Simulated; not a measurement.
## K2NaYF6, settings compared

The command:

```bash
dft run input.yaml --threads 1 --pin off --max-ram 2560MiB --backend cpu --events-out ev --progress --plain --runs-dir out
```

Input:

```yaml
crystal:
  lattice:
    - [0.0, 4.356665, 4.356665]
    - [4.356665, 0.0, 4.356665]
    - [4.356665, 4.356665, 0.0]
  atoms:
    - { symbol: F, position: [0.756, 0.244, 0.244] }
    - { symbol: F, position: [0.244, 0.756, 0.244] }
    - { symbol: F, position: [0.244, 0.756, 0.756] }
    - { symbol: F, position: [0.756, 0.244, 0.756] }
    - { symbol: F, position: [0.244, 0.244, 0.756] }
    - { symbol: F, position: [0.756, 0.756, 0.244] }
    - { symbol: Na, position: [0.5, 0.5, 0.5] }
    - { symbol: "Y", position: [0.0, 0.0, 0.0] }
    - { symbol: K, position: [0.25, 0.25, 0.25] }
    - { symbol: K, position: [0.75, 0.75, 0.75] }
  symmetry: { tolerance: 0.0003 }
kpoints:
  mp_grid: { grid: [4, 4, 4], shift: [0, 0, 0] }
magnetization:
  spin_polarized: false
scf:
  occupations: { method: fermi_dirac, width: 0.0867 }
hamiltonian:
  pseudopotentials: { kind: paw }
  xc: pbe
basis:
  ecutwfc: 420
output:
  forces: true
  stress: true
  eigenvalues: true
```

Origin of the cell: a known structure type with other elements, at an estimated volume, so it need not be a known compound.

Output of this run (shortened):

```
SCF iter   1: F=—  HF=-13277.149204 eV  Δρ=4.66e-4  dr2=1.55e-4
SCF iter   2: F=—  HF=-13277.149699 eV  Δρ=2.52e-4  dr2=5.87e-5
SCF iter   3: F=—  HF=-13277.150366 eV  Δρ=1.75e-4  dr2=3.60e-5
SCF iter   4: F=—  HF=-13277.150357 eV  Δρ=3.34e-5  dr2=2.20e-6
SCF iter   5: F=—  HF=-13277.150357 eV  Δρ=8.08e-6  dr2=1.52e-7
SCF iter   6: F=-13277.150357 eV  HF=-13277.150357 eV  Δρ=3.09e-6  dr2=2.00e-8
SCF 1 converged in 6 iterations: F = -13277.150357 eV  dr2 = 2.00e-8
SCF converged after 6 iterations
Free energy (F): -13277.150357 eV
Harris-Foulkes:  -13277.150357 eV  (|F-HF|=1.04e-8)
Internal energy: -13277.150357 eV  (E = F + TS)
E sigma→0 (E₀):  -13277.150357 eV
Fermi energy:    4.899065 eV
--- Per-component energies (eV) ---
  E_band       = -749.008497
  E_kinetic    = 2182.615516
  E_local      = -6781.423889  (includes V_loc(G=0)·N_el)
  E_nonlocal   = 630.381798
  E_hartree    = 2483.684758
  E_xc         = -968.130025
  E_vxc        = -1201.056254  (∫ρ·V_xc dr)
  E_paw        = -5855.349102  (= ΣΔE_a)
  E_vpaw       = -546.897783  (= ΣTr[D̂ρ^β])
  E_aug_tail   = 0.012290  (compensation charges beyond the density's cutoff)
  E_ewald      = -4968.941704
  E_smearing   = -0.000000  (= −TS)
  Σ components = -13277.150357   (vs F -13277.150357, Δ=0.00e0)
--- Forces (eV/Å), atoms counted from 1 ---
  atom   1  F      0.444617    -0.000000     0.000000
  atom   2  F      0.000000     0.444617     0.000000
  atom   3  F     -0.444617     0.000000    -0.000000
  atom   4  F     -0.000000    -0.444617     0.000000
  atom   5  F      0.000000    -0.000000     0.444617
  atom   6  F     -0.000000     0.000000    -0.444617
  atom   7  Na     0.000000    -0.000000     0.000000
  atom   8  Y     -0.000000     0.000000    -0.000000
  atom   9  K      0.000000    -0.000000     0.000000
  atom  10  K     -0.000000     0.000000    -0.000000
  max |Σ_I F_I| component: 2.78e-16 eV/Å
--- Stress (GPa, compression-positive) ---
        3.591770      -0.000000       0.000000
       -0.000000       3.591770      -0.000000
       -0.000000       0.000000       3.591770
  P = ⅓ Tr σ = 3.5918 GPa (35.918 kbar)
```

The same input was run again with these changes:

1. `hamiltonian.hubbard` default → { sites: [{ species: "Y", l: d, u_eff: 3.0 }], double_counting: amf }
2. `scf.n_extra_bands` default → 16; `scf.mixing.preconditioner` default → none
3. `scf.occupations.width` 0.0867 → default; `scf.occupations.method` fermi_dirac → tetrahedron_uncorrected; `scf.algorithm` default → density_mixing; `hamiltonian.xc` pbe → revpbe
4. `scf.algorithm` default → density_mixing

| run | end | SCF iterations | P (GPa) | max force component (eV/Å) | moment (μB) | ΔE(σ→0) (meV/atom) |
| --- | --- | --- | --- | --- | --- | --- |
| base | converged | 6 | 3.59 | 0.445 | – | 0 |
| 1 | converged | 9 | 3.59 | 0.447 | – | – |
| 2 | converged | 6 | 3.59 | 0.445 | – | 0.00 |
| 3 | converged | 7 | 5.96 | 0.468 | – | – |
| 4 | converged | 6 | 3.59 | 0.445 | – | 0.00 |

Energies are compared only where functional, datasets, charge and starting cell are the same.

Run 3: forces of this functional can be a tenth off on datasets made under PBE.

Time of the base run: 3.5 s of wall time on 1 CPU thread(s) of a shared host, from the program's own first density.
